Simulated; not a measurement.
CsCl, settings compared

Input:

```yaml
crystal:
  lattice:
    - [0.0, 3.392286, 3.392286]
    - [3.392286, 0.0, 3.392286]
    - [3.392286, 3.392286, 0.0]
  atoms:
    - { symbol: Cs, position: [0.0, 0.0, 0.0] }
    - { symbol: Cl, position: [0.5, 0.5, 0.5] }
  symmetry: { tolerance: 0.0003 }
kpoints:
  mp_grid: { grid: [5, 5, 5], shift: [0, 0, 0] }
magnetization:
  spin_polarized: false
scf:
  occupations: { method: cold, width: 0.0818 }
hamiltonian:
  pseudopotentials: { kind: paw }
  xc: pbe
basis:
  ecutwfc: 420
output:
  forces: true
  stress: true
  eigenvalues: true
relax:
  max_steps: 40
  cell: {}
```

The command:

```bash
dft run input.yaml --threads 1 --pin off --max-ram 2560MiB --backend cpu --events-out ev --progress --plain --runs-dir out
```

Origin of the cell: a known structure type with other elements, at an estimated volume, so it need not be a known compound.

Output of this run (shortened):

```
SCF iter   1: F=—  HF=-6754.167144 eV  Δρ=2.44e-4  dr2=7.22e-5
SCF iter   2: F=—  HF=-6754.167341 eV  S|Δr|=    0.00e0  Δρ=1.50e-4  dr2=1.14e-5
SCF iter   3: F=—  HF=-6754.167361 eV  S|Δr|=    0.00e0  Δρ=6.53e-5  dr2=1.69e-6
SCF iter   4: F=-6754.167378 eV  HF=-6754.167377 eV  S|Δr|=    0.00e0  Δρ=8.66e-6  dr2=8.65e-8
relax step   1: F+E_penalty+E_count = -6754.167378 eV  Δ(F+E_penalty+E_count) = +0.000e0 eV  max|allowed force component| = 0.0 eV/Å  Δτ_max = 0.0000 Å  P = +2.142 GPa  Ω = 78.074 Å³  (4 SCF […]
relax step   2: F+E_penalty+E_count = -6754.216220 eV  Δ(F+E_penalty+E_count) = -4.884e-2 eV  max|allowed force component| = 0.0 eV/Å  Δτ_max = 0.0000 Å  P = +0.856 GPa  Ω = 83.441 Å³  energy […]
relax step   3: F+E_penalty+E_count = -6754.228545 eV  Δ(F+E_penalty+E_count) = -1.232e-2 eV  max|allowed force component| = 0.0 eV/Å  Δτ_max = 0.0000 Å  P = +0.165 GPa  Ω = 87.437 Å³  energy […]
relax step   4: F+E_penalty+E_count = -6754.229119 eV  Δ(F+E_penalty+E_count) = -5.741e-4 eV  max|allowed force component| = 0.0 eV/Å  Δτ_max = 0.0000 Å  P = +0.001 GPa  Ω = 88.568 Å³  energy […]
relax step   5: F+E_penalty+E_count = -6754.229247 eV  Δ(F+E_penalty+E_count) = -1.283e-4 eV  max|allowed force component| = 0.0 eV/Å  Δτ_max = 0.0000 Å  P = +0.006 GPa  Ω = 88.568 Å³  stress off target by 5.69e-3 GPa […]
SCF 5 converged in 5 iterations: F = -6754.229247 eV  dr2 = 2.61e-12
basis re-selected at this cell: Δ(F+E_penalty+E_count) = -1.283e-4 eV, ΔP = +0.005 GPa vs the last step (what re-selecting the basis moved, of the pressure what is left beyond the Pulay corre […]
SCF converged after 5 iterations
Stability not checked: this state was not tested for a lower state beside it, because cold or Methfessel-Paxton smearing, or corrected tetrahedra, fill the levels in a way that the test cannot read (fill_not_monotonic; […]
Free energy (F): -6754.229247 eV
Harris-Foulkes:  -6754.229247 eV  (|F-HF|=9.09e-13)
Internal energy: -6754.229247 eV  (E = F + TS)
E sigma→0 (E₀):  -6754.229247 eV
Fermi energy:    3.425937 eV
--- Per-component energies (eV) ---
  E_band       = -82.704831
  E_kinetic    = 303.997502
  E_local      = -546.368958  (includes V_loc(G=0)·N_el)
  E_nonlocal   = 58.512572
  E_hartree    = 184.181751
  E_xc         = -282.368982
  E_vxc        = -249.621756  (∫ρ·V_xc dr)
  E_paw        = -5725.997180  (= ΣΔE_a)
  E_vpaw       = -17.587814  (= ΣTr[D̂ρ^β])
  E_aug_tail   = 0.000089  (compensation charges beyond the density's cutoff)
  E_ewald      = -746.186042
  E_smearing   = -0.000000  (= −TS)
  Σ components = -6754.229247   (vs F -6754.229247, Δ=0.00e0)
--- Forces (eV/Å), atoms counted from 1 ---
  atom   1  Cs    -0.000000     0.000000     0.000000
  atom   2  Cl     0.000000    -0.000000     0.000000
  max |Σ_I F_I| component: 0.0 eV/Å
--- Stress (GPa, compression-positive) ---
        0.005691      -0.000000      -0.000000
       -0.000000       0.005691      -0.000000
       -0.000000      -0.000000       0.005691
  P = ⅓ Tr σ = 0.0057 GPa (0.057 kbar)
--- Relaxed structure (4 steps of the walk, 4 accepted, 1 SCFs on fresh bases) ---
  F+E_penalty+E_count = -6754.229247 eV   max|allowed force component| = 0.0 eV/Å   (the final SCF, on the basis selected at the relaxed cell)
  cell:  # Å, volume = 88.5681 Å³
    - [0.0, 3.537929, 3.537929]
    - [3.537929, 0.0, 3.537929]
    - [3.537929, 3.537929, 0.0]
  atoms:
    - { symbol: Cs, position: [0.0, 0.0, 0.0] }
    - { symbol: Cl, position: [0.5, 0.5, 0.5] }
```

The same input was run again with these changes:

1. `scf.eigensolver.kind` default → davidson
2. `crystal.symmetry` { tolerance: 0.0003 } → { detect: false }; `accuracy` default → low; `scf.occupations.width` 0.0818 → 0.15
3. `kpoints.mp_grid.grid` [5, 5, 5] → [6, 6, 6]
4. `magnetization` { spin_polarized: false } → { spin_polarized: true, spin_orbit: true }; `hamiltonian.pseudopotentials` { kind: paw } → { kind: nc }; `scf.max_iter` default → 75; typed moments: none

```tsv
run	end	SCF iterations	volume (Å³/atom)	max force component (eV/Å)	gap on mesh (eV)	moment (μB)	ΔE(σ→0) (meV/atom)
base	converged	24	44.28	0.000	4.85	–	0
1	converged	28	44.28	0.000	4.85	–	0.00
2	converged	24	44.29	0.000	4.85	–	0.00
3	converged	26	44.28	0.000	4.84	–	0.00
4	input refused	0	–	–	–	–	–
```

Energies are compared only where functional, datasets, charge and starting cell are the same.

Caveats of the base run: the relaxation held the start's symmetry, so the end may be a saddle point.

Run 2: the displaced walk ended near the symmetry of the start; the program displaced the start to leave a saddle point.

The base run took 4.9 s on 1 thread of Arm Neoverse V1, with other jobs on the host, peak memory 0.32 GiB, from the program's own first density.
